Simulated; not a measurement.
Computed with DFT PBE, scalar-relativistic, plane waves, PAW. Settings: cutoff 420 eV, Γ-centred meshes spaced at most about 0.3 Å⁻¹, and about 0.25 Å⁻¹ or finer for metals (2π included), Gaussian smearing. No spin polarisation in the final relaxations.

These are static total energies at zero pressure.

Two forms of Al₃Si₃N were relaxed alike.

A.

```
CELL_PARAMETERS angstrom
3.60461 0.00000 0.00000
0.00000 3.60461 0.00000
0.00000 0.00000 9.86167
ATOMIC_POSITIONS crystal
Al 0.50000 0.50000 0.25065
Al 0.50000 0.50000 0.74935
Al 0.00000 0.00000 0.00000
Si 0.00000 0.00000 0.33245
Si 0.00000 0.00000 0.66755
Si 0.50000 0.50000 0.00000
N 0.00000 0.00000 0.50000
```

B.

```
CELL_PARAMETERS angstrom
4.85621 0.00000 0.00000
0.00000 4.85621 0.00000
0.00000 0.00000 4.85621
ATOMIC_POSITIONS crystal
Al 0.00000 0.50000 0.00000
Al 0.00000 0.00000 0.50000
Al 0.50000 0.00000 0.00000
Si 0.50000 0.00000 0.50000
Si 0.50000 0.50000 0.00000
Si 0.00000 0.50000 0.50000
N 0.50000 0.50000 0.50000
```

Question: Which is lower in energy, and by how much?

Answer: A is lower, by 297 meV/atom. A has space group P4/mmm (No. 123), 18.3 Å³/atom and no gap on its mesh; B has space group Pm-3m (No. 221), 16.4 Å³/atom and no gap. Counting Al or Si atoms around N (for each partner element, those within 1.25 times its shortest distance or 1.15 times the sum of covalent radii, where it is the nearest in units of that sum or under 1.3; the shortest distance is added where it is long for a bond), A has N 2 and B has N 6 from 2.4 Å. The lower one is the more open, so pressure narrows the difference. Even the lower one lies +0.26 eV/atom against the reference forms of the elements (uncorrected), so neither is stable at this level. In A, Al on a site of symmetry 4mm is surrounded by 1 Si at 2.47 Å and 4 Si at 2.67 Å; Si on a site of symmetry 4mm is surrounded by 1 N at 1.65 Å and 4 Al at 2.67 Å; N is surrounded by 2 Si at 1.65 Å; 2 more sites not described. In B, around Al lie 4 Si at 2.43 Å; Si has 2 N at 2.43 Å and 4 Al at 2.43 Å; N is surrounded by 6 Si at 2.43 Å. Both come from invented guesses.

Cells relaxed within their symmetry can be saddle points.

Of two of the runs behind this (PBE cell relaxation; inputs of 7 atoms), the shorter needed 18 s of wall time and the longer 58 s, on one thread of Arm Neoverse V1. Launch command: `dft run input.yaml --threads 1 --pin off --max-ram 2048MiB --backend cpu --events-out ev --progress --plain --runs-dir out`. The hosts were shared, and the program was a development build.
